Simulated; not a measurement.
A generator proposed this cell of Bi2CCl2.

```
CELL_PARAMETERS angstrom
4.37516 0.00000 0.00000
-2.18758 3.78900 0.00000
0.00000 0.00000 7.08694
ATOMIC_POSITIONS crystal
Bi 0.66667 0.33333 0.75296
Bi 0.33333 0.66667 0.24704
C 0.00000 0.00000 0.00000
Cl 0.33333 0.66667 0.63763
Cl 0.66667 0.33333 0.36237
```

All numbers below come from an electronic-structure code, DFT PBE, scalar-relativistic, plane waves, PAW. Plane waves to 420 eV, a k mesh through Γ of 6×6×4 on the computed 5-atom cell and Gaussian smearing (0.10 eV); no spin polarisation.

The zero of energy is the elements' standard structures at the same level (Cl₂ as a molecule); no fitted shifts are applied.

Task: Estimate its pressure, forces and energy as it stands.

Result: The pressure is 7.0 GPa (the mean over three directions, positive in compression), the largest force is 4.96 eV/Å, and the energy is +1.05 eV/atom against the elements. The shortest distance is 2.65 Å.

Task: How much does it gain on relaxing, and where does it end?

Result: Relaxing gains about 0.92 eV/atom (the start's value is from the coarse mesh, so the gain is rough) in 28 ionic steps and ends at +0.12 eV/atom on the finer mesh. The symmetry stays P-3m1 (No. 164). The volume per atom grows by 12.4 %, from 23.5 to 26.4 Å³. The shortest distance goes from 2.65 Å (Bi–Cl) to 2.61 Å (Bi–C). The ratio c/a of the conventional cell changes by a factor of 1.65. Conventional cell: a = 3.845 Å, c = 10.308 Å. Bi has 3 C at 2.61 Å and 3 Cl at 2.91 Å; around C lie 6 Bi at 2.61 Å; Cl has 3 Bi at 2.91 Å.

The last run used a 12×12×4 mesh (in the run's order of axes) for its 5-atom cell and Gaussian smearing of 0.10 eV. Weakly bound directions are ill-defined at this level, which has no dispersion term. Spin–orbit coupling, which can matter for Bi, is left out. The reference form of C is held partly by dispersion forces, which this level lacks. The relaxation can't lower the symmetry of the start. Symmetry constrained the relaxation, so the result can be a saddle point.

Wall-clock times with 5 atoms in the input, where recorded: PBE single point, 3.7 s; PBE cell relaxation (2 runs), 75 s to 2.5 min each. They ran on one thread of Intel Xeon at 2.6 GHz (Ice Lake). Launch command: `dft run input.yaml --threads 1 --pin off --max-ram 2560MiB --backend cpu --events-out ev --progress --plain --runs-dir out`. This isn't a like-for-like benchmark. The hosts were shared, and the program was a development build.
